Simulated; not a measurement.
A crystal in the fcc structure was computed with r²SCAN (all-electron LAPW, point nucleus), no spin polarisation, no spin–orbit coupling, Fermi–Dirac smearing of 0.1 eV, k-spacing 0.18 to 0.19 Å⁻¹. It has a₀ = 3.942 Å and B₀ = 270 GPa.

(1) Which is it?
A. Sr
B. Pb
C. Y
D. Pt
E. Ti

Results:

(1) D. The five: Pt 3.942 Å, 270 GPa; Ti 4.113 Å, 111 GPa; Y 5.111 Å, 36 GPa; Pb 5.003 Å, 43 GPa; Sr 6.104 Å, 12.0 GPa.

Model structures, not the usual forms at ambient conditions (metastable or hypothetical): Ti, Y. Spin–orbit coupling is left out, which matters for 6p elements such as Tl, Pb and Bi.
